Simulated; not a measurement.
Method: DFT PBE, scalar-relativistic, plane waves, PAW, and for the lanthanide a 4f-in-core norm-conserving potential. All cells share a 690 eV cutoff and Γ-centred k meshes spaced at most about 0.3 Å⁻¹ (about 0.25 or finer for metals, 2π included). No spin polarisation in the final relaxations.

Temperature and zero-point effects are left out.

Two relaxed structures of Tb2PbF:

1.

```
CELL_PARAMETERS angstrom
4.43316 0.00000 0.00000
0.00000 4.43316 0.00000
0.00000 0.00000 5.94647
ATOMIC_POSITIONS crystal
Tb 0.50000 0.50000 0.00000
Tb 0.00000 0.00000 0.00000
Pb 0.50000 0.50000 0.50000
F 0.00000 0.00000 0.50000
```

2.

```
CELL_PARAMETERS angstrom
5.49549 0.00000 0.00000
-2.74774 4.75923 0.00000
0.00000 0.00000 4.63208
ATOMIC_POSITIONS crystal
Tb 0.33333 0.66667 0.00000
Tb 0.66667 0.33333 0.00000
Pb 0.00000 0.00000 0.50000
F 0.00000 0.00000 0.00000
```

**Question.** Which form is favoured at zero pressure, and by what margin per atom?

**Answer.** Cell 1 is lower, by 129 meV/atom. Cell 1 has space group P4/mmm (No. 123), 29.2 Å³/atom and no gap on its mesh; cell 2 has space group P6/mmm (No. 191), 30.3 Å³/atom and no gap. Counting Pb or Tb atoms around F (for each partner element, those within 1.25 times its shortest distance or 1.15 times the sum of covalent radii, where it is the nearest in units of that sum or under 1.3; the shortest distance is added where it exceeds 1.18 times the sum of covalent radii), cell 1 has F 2 from 3.0 Å and cell 2 has F 8. The denser one is the lower, and pressure would at first widen the difference. In cell 1, Tb on its first site has 2 Pb at 2.97 Å and 4 Tb at 3.13 Å; Pb is surrounded by 2 Tb at 2.97 Å and 4 F at 3.13 Å; around F lie 2 Tb at 2.97 Å and 4 Pb at 3.13 Å; 1 more site not described. In cell 2, around Tb lie 3 F at 3.17 Å and 3 Tb at 3.17 Å; around Pb lie 2 F at 2.32 Å, 12 Tb at 3.93 Å and 2 Pb at 4.63 Å; F is surrounded by 2 Pb at 2.32 Å and 6 Tb at 3.17 Å. Both come from invented guesses. A third cell relaxed alike, in P4/mmm, lies 0.72 eV/atom below the lower of the two.

Spin–orbit coupling, which can matter for Pb, is left out. In P4/mmm, P6/mmm an odd number of valence electrons (the lanthanide is held trivalent, its 4f shell in the core) allows no gap without spin; another valence of the lanthanide, a larger cell or a magnetic state could open one. A magnetic state wasn't ruled out in cells without spin, among them P4/mmm, P6/mmm. Cells relaxed within their symmetry can be saddle points.

The lanthanide is trivalent by construction, without f bands, f moments or other valences.

Timing: 3 of the runs behind this (PBE cell relaxation; inputs of 4 atoms) took 2.4 to 4.2 min of wall time each, on one thread of Intel Xeon at 2.7 GHz. Launch command: `dft run input.yaml --threads 1 --pin off --max-ram 2560MiB --backend cpu --events-out ev --progress --plain --runs-dir out`. The hosts were shared, so the times are rough. The program was a development build.
